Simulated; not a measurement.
All numbers below come from an electronic-structure code, DFT PBE, scalar-relativistic, plane waves, PAW. All cells share a 420 eV cutoff and Γ-centred k meshes spaced at most about 0.3 Å⁻¹ (about 0.25 or finer for metals, 2π included). No spin polarisation.

These are static total energies at zero pressure.

Question: Which of these relaxed structures of ScBiTe3S is the lowest in energy?
A.

Space group P4mm (No. 99). a = 5.187 Å, b = 5.187 Å, c = 9.957 Å, α = 90.00°, β = 90.00°, γ = 90.00°
| atom | site | symmetry | x | y | z |
| --- | --- | --- | --- | --- | --- |
| Sc | 1a | 4mm | 0.0000 | 0.0000 | 0.3457 |
| Bi | 1b | 4mm | 0.5000 | 0.5000 | 0.2428 |
| Te | 2c | 2mm. | 0.5000 | 0.0000 | 0.4789 |
| Te | 1b | 4mm | 0.5000 | 0.5000 | 0.9690 |
| S | 1b | 4mm | 0.5000 | 0.5000 | 0.5718 |

B.

Space group P4/mmm (No. 123). a = 5.925 Å, b = 5.925 Å, c = 5.581 Å, α = 90.00°, β = 90.00°, γ = 90.00°
```csv
atom,site,symmetry,x,y,z
Sc,1a,4/mmm,0.0000,0.0000,0.0000
Bi,1b,4/mmm,0.0000,0.0000,0.5000
Te,2f,mmm.,0.0000,0.5000,0.0000
Te,1c,4/mmm,0.5000,0.5000,0.0000
S,1d,4/mmm,0.5000,0.5000,0.5000
```

Answer: B. The other, A, lies 20 meV/atom higher. Counting Bi, Sc or Te atoms around S (for each partner element, those within 1.25 times its shortest distance or 1.15 times the sum of covalent radii, where it is the nearest in units of that sum or under 1.3; a plus sign parts groups by distance over the sum of covalent radii): B has S 2; A has S 4+1. B holds Te–Te nets (shortest 2.96 Å); in A the shortest Te–Te distance is 3.67 Å. Both come from invented guesses.

The k mesh leaves some 4 meV/atom of noise in the energy of each metallic cell. No dispersion correction is applied, so the spacing and binding between layers, chains or molecules are poorly described (P4mm), and this can change margins and order among such cells. These runs have no spin–orbit coupling, which can matter for Bi and Te. Cells relaxed within their symmetry can be saddle points. Some candidate types were left out of the draw beforehand, so a known form may be missing.
